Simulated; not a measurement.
# IrP2 (CdI2-type structure)

The computed numbers are results of PBE, scalar-relativistic (no spin polarisation) in a plane-wave PAW code at 420 eV, 12×12×8 k-mesh, Gaussian smearing of 0.05 eV; PAW files: the program's generated set soft_2.

```
Ir P
1.0
     3.31402    0.00000    0.00000
    -1.65701    2.87002    0.00000
     0.00000    0.00000    4.74610
Ir P
1 2
Direct
  0.00000 0.00000 0.00000
  0.33333 0.66667 0.31280
  0.66667 0.33333 0.68720
```

This is a trial structure made by placing the elements on a prototype's sites, so it needn't be the stable form.

The cell is relaxed to zero pressure at this level.

The cell has space group P-3m1 (read at 0.01 Å). In it the stress is 0.01, 0.01, 0.01, 0.00, 0.00, 0.00 GPa and the largest force component 0.000 eV/Å. Each change below starts from this cell, without further relaxation. Stress is in GPa, positive in compression, in the order xx, yy, zz, yz, xz, xy; energies are counted from the cell above and are free energies with the smearing's entropy, which match forces and stress in a metal.

Q: One atom was moved along a Cartesian axis, and these forces appeared. Which atom, and about how far?
| atom | Fx (eV/Å) | Fy | Fz |
| --- | --- | --- | --- |
| Ir1 | 0.119 | -0.017 | 0.022 |
| P2 | 0.074 | 0.003 | -0.011 |
| P3 | -0.193 | 0.014 | -0.011 |

A: Atom 3 (P) is moved by 0.05 Å along x; the energy changes by 4.9 meV per cell.

Q: What happens when atom 3 (P) is moved by 0.02 Å along y?

A: The energy changes by 0.8 meV per cell, and the force on it along the shift is -0.080 eV/Å (−F/u = 4.00 eV/Å²). Stress: -0.24, 0.29, 0.02, 0.55, 0.00, 0.00.
```tsv
atom	Fx (eV/Å)	Fy	Fz
Ir1	0.000	0.050	0.004
P2	0.000	0.030	-0.002
P3	0.000	-0.080	-0.002
```

Q: A single strain component, atoms carried along, gave the stress -4.16, -6.78, -3.54, -1.46, 0.00, 0.00. Which component, and about how large?

A: An engineering strain of 3 % in yy; the energy changes by 29.5 meV per cell.

Q: A single strain component, atoms carried along, gave the stress 0.35, 0.06, 0.25, -0.09, -4.20, 1.80. Which component, and about how large?

A: An engineering strain of 3 % in xz; the energy changes by 17.7 meV per cell.

Q: All atoms and the cell are disturbed at random:
```xyz
3
Lattice="3.3518 0.0277 -0.0165 -1.6519 2.8782 -0.0056 -0.0236 -0.0228 4.7732" Properties=species:S:1:pos:R:3 pbc="T T T"
Ir   -0.0137    0.0092    0.0001
P    -0.0025    1.8752    1.5049
P     1.6924    0.9986    3.2461
```
Give the energy change, the stress and the forces.

A: 57.5 meV per cell; stress -6.83, -4.13, -4.69, 3.18, 2.51, -1.38 GPa.
```
atom  Fx (eV/Å)      Fy      Fz
 Ir1      0.057  -0.085  -0.001
  P2      0.112   0.287  -0.431
  P3     -0.170  -0.202   0.433
```

Q: All atoms and the cell are disturbed at random:
```
CELL_PARAMETERS angstrom
3.36301 -0.00887 -0.01825
-1.68918 2.89164 -0.03500
-0.02614 -0.07298 4.83281
ATOMIC_POSITIONS crystal
Ir 0.03030 0.02551 0.98135
P 0.32851 0.68419 0.31895
P 0.64120 0.29030 0.69970
```
Give the energy change, the stress and the forces.

A: 158.3 meV per cell; stress -0.57, -3.12, -3.99, -1.12, -0.76, 0.92 GPa.
```
atom  Fx (eV/Å)      Fy      Fz
 Ir1     -0.480  -0.599   1.044
  P2      0.071  -0.069  -0.722
  P3      0.409   0.668  -0.322
```

Scalar-relativistic only: spin–orbit splittings of the heavy atoms' levels are missing. The cell is a metal with an odd number of electrons, and spin polarisation wasn't tried.

Time and hardware: 7 timed runs behind this (PBE single point; inputs of 3 atoms) took 6 to 27 s of wall time each (median 21 s), on 2 threads of Arm Neoverse V2. Launch command: `dft run input.yaml --threads 2 --pin off --max-ram 2662MiB --backend cpu --events-out ev --progress --plain --runs-dir out`. The hosts were shared with other jobs. The program was a development build.
